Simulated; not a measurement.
A relaxation computed with an electronic-structure code, from input to last step.

```yaml
crystal:
  lattice:
    - [4.9288749314, 0.0, 0.0]
    - [0.0, 4.9288749314, 0.0]
    - [0.0, 0.0, 4.9288749314]
  atoms:
    - { symbol: Ti, position: [0.0, 0.5, 0.5] }
    - { symbol: Ti, position: [0.0, 0.5, 0.0] }
    - { symbol: Ti, position: [0.5, 0.0, 0.5] }
    - { symbol: Ti, position: [0.0, 0.0, 0.5] }
    - { symbol: Ti, position: [0.5, 0.0, 0.0] }
    - { symbol: Ti, position: [0.5, 0.5, 0.0] }
    - { symbol: O, position: [0.25, 0.25, 0.25] }
    - { symbol: O, position: [0.25, 0.75, 0.75] }
    - { symbol: O, position: [0.75, 0.75, 0.25] }
    - { symbol: O, position: [0.75, 0.25, 0.75] }
basis:
  ecutwfc: 420
kpoints:
  mp_grid: { grid: [4, 4, 4] }
hamiltonian:
  xc: pbe
scf:
  occupations: { method: gaussian, width: 0.1 }
  lower_state_search: "off"
output:
  forces: true
  stress: true
  eigenvalues: true
relax:
  adjacent_minimum: "off"
  f_tol: 0.04
  max_steps: 70
  cell: { stress_tol: 0.4 }
```

```bash
dft run input.yaml --threads 1 --pin off --max-ram 2560MiB --backend cpu --events-out ev --progress --plain --runs-dir out
```

Theory: DFT PBE, scalar-relativistic, plane waves, PAW.

Of 6 frames 6 are shown, positions in Å and forces in eV/Å; the SCF threshold varies from step to step. Steps run on the plane waves of an earlier cell, with a Pulay correction in the pressure. The basis is chosen afresh for the last frame, the zero of the energies, and at times for earlier ones too; energy and pressure step there, also at an unchanged geometry. Here that happened at step 4 (-2 meV/atom, 0.3 GPa); the frames before carry an error of that size.

```xyz
10
Lattice="4.9289 0.0000 0.0000 0.0000 4.9289 0.0000 0.0000 0.0000 4.9289" Properties=species:S:1:pos:R:3:forces:R:3 pbc="T T T" step=1 free_energy_over_end_meV_per_atom=19.38 pressure_GPa=9.49
Ti    0.0000    2.4644    2.4644    0.0000    0.0000    0.0000
Ti    0.0000    2.4644    0.0000    0.0000    0.0000    0.0000
Ti    2.4644    0.0000    2.4644    0.0000    0.0000    0.0000
Ti    0.0000    0.0000    2.4644    0.0000    0.0000    0.0000
Ti    2.4644    0.0000    0.0000    0.0000    0.0000    0.0000
Ti    2.4644    2.4644    0.0000    0.0000    0.0000    0.0000
O     1.2322    1.2322    1.2322    0.0000    0.0000    0.0000
O     1.2322    3.6967    3.6967    0.0000    0.0000    0.0000
O     3.6967    3.6967    1.2322    0.0000    0.0000    0.0000
O     3.6967    1.2322    3.6967    0.0000    0.0000    0.0000
10
Lattice="4.9854 0.0000 0.0000 0.0000 4.9854 0.0000 0.0000 0.0000 4.9854" Properties=species:S:1:pos:R:3:forces:R:3 pbc="T T T" step=2 free_energy_over_end_meV_per_atom=4.14 pressure_GPa=3.24
Ti    0.0000    2.4927    2.4927    0.0000    0.0000    0.0000
Ti    0.0000    2.4927    0.0000    0.0000    0.0000    0.0000
Ti    2.4927    0.0000    2.4927    0.0000    0.0000    0.0000
Ti    0.0000    0.0000    2.4927    0.0000    0.0000    0.0000
Ti    2.4927    0.0000    0.0000    0.0000    0.0000    0.0000
Ti    2.4927    2.4927    0.0000    0.0000    0.0000    0.0000
O     1.2463    1.2463    1.2463    0.0000    0.0000    0.0000
O     1.2463    3.7390    3.7390    0.0000    0.0000    0.0000
O     3.7390    3.7390    1.2463    0.0000    0.0000    0.0000
O     3.7390    1.2463    3.7390    0.0000    0.0000    0.0000
10
Lattice="5.0157 0.0000 0.0000 0.0000 5.0157 0.0000 0.0000 0.0000 5.0157" Properties=species:S:1:pos:R:3:forces:R:3 pbc="T T T" step=3 free_energy_over_end_meV_per_atom=2.26 pressure_GPa=0.24
Ti    0.0000    2.5079    2.5079    0.0000    0.0000    0.0000
Ti    0.0000    2.5079    0.0000    0.0000    0.0000    0.0000
Ti    2.5079    0.0000    2.5079    0.0000    0.0000    0.0000
Ti    0.0000    0.0000    2.5079    0.0000    0.0000    0.0000
Ti    2.5079    0.0000    0.0000    0.0000    0.0000    0.0000
Ti    2.5079    2.5079    0.0000    0.0000    0.0000    0.0000
O     1.2539    1.2539    1.2539    0.0000    0.0000    0.0000
O     1.2539    3.7618    3.7618    0.0000    0.0000    0.0000
O     3.7618    3.7618    1.2539    0.0000    0.0000    0.0000
O     3.7618    1.2539    3.7618    0.0000    0.0000    0.0000
10
Lattice="5.0157 0.0000 0.0000 0.0000 5.0157 0.0000 0.0000 0.0000 5.0157" Properties=species:S:1:pos:R:3:forces:R:3 pbc="T T T" step=4 free_energy_over_end_meV_per_atom=0.15 pressure_GPa=0.50
Ti    0.0000    2.5079    2.5079    0.0000    0.0000    0.0000
Ti    0.0000    2.5079    0.0000    0.0000    0.0000    0.0000
Ti    2.5079    0.0000    2.5079    0.0000    0.0000    0.0000
Ti    0.0000    0.0000    2.5079    0.0000    0.0000    0.0000
Ti    2.5079    0.0000    0.0000    0.0000    0.0000    0.0000
Ti    2.5079    2.5079    0.0000    0.0000    0.0000    0.0000
O     1.2539    1.2539    1.2539    0.0000    0.0000    0.0000
O     1.2539    3.7618    3.7618    0.0000    0.0000    0.0000
O     3.7618    3.7618    1.2539    0.0000    0.0000    0.0000
O     3.7618    1.2539    3.7618    0.0000    0.0000    0.0000
10
Lattice="5.0210 0.0000 0.0000 0.0000 5.0210 0.0000 0.0000 0.0000 5.0210" Properties=species:S:1:pos:R:3:forces:R:3 pbc="T T T" step=5 free_energy_over_end_meV_per_atom=0.18 pressure_GPa=0.02
Ti    0.0000    2.5105    2.5105    0.0000    0.0000    0.0000
Ti    0.0000    2.5105    0.0000    0.0000    0.0000    0.0000
Ti    2.5105    0.0000    2.5105    0.0000    0.0000    0.0000
Ti    0.0000    0.0000    2.5105    0.0000    0.0000    0.0000
Ti    2.5105    0.0000    0.0000    0.0000    0.0000    0.0000
Ti    2.5105    2.5105    0.0000    0.0000    0.0000    0.0000
O     1.2553    1.2553    1.2553    0.0000    0.0000    0.0000
O     1.2553    3.7658    3.7658    0.0000    0.0000    0.0000
O     3.7658    3.7658    1.2553    0.0000    0.0000    0.0000
O     3.7658    1.2553    3.7658    0.0000    0.0000    0.0000
10
Lattice="5.0210 0.0000 0.0000 0.0000 5.0210 0.0000 0.0000 0.0000 5.0210" Properties=species:S:1:pos:R:3:forces:R:3 pbc="T T T" step=6 free_energy_over_end_meV_per_atom=0.00 pressure_GPa=0.02
Ti    0.0000    2.5105    2.5105    0.0000    0.0000    0.0000
Ti    0.0000    2.5105    0.0000    0.0000    0.0000    0.0000
Ti    2.5105    0.0000    2.5105    0.0000    0.0000    0.0000
Ti    0.0000    0.0000    2.5105    0.0000    0.0000    0.0000
Ti    2.5105    0.0000    0.0000    0.0000    0.0000    0.0000
Ti    2.5105    2.5105    0.0000    0.0000    0.0000    0.0000
O     1.2553    1.2553    1.2553    0.0000    0.0000    0.0000
O     1.2553    3.7658    3.7658    0.0000    0.0000    0.0000
O     3.7658    3.7658    1.2553    0.0000    0.0000    0.0000
O     3.7658    1.2553    3.7658    0.0000    0.0000    0.0000
```

The start puts this composition into another compound's structure type, which needn't suit it. At the end the space group is Pn-3m (tolerance 0.05 Å).

Time: 61 s on 1 thread of Arm Neoverse N1, with other jobs on the host, peak memory 0.4 GiB.

The k mesh is coarse. Spin polarisation was left out, and a magnetic state may lie lower.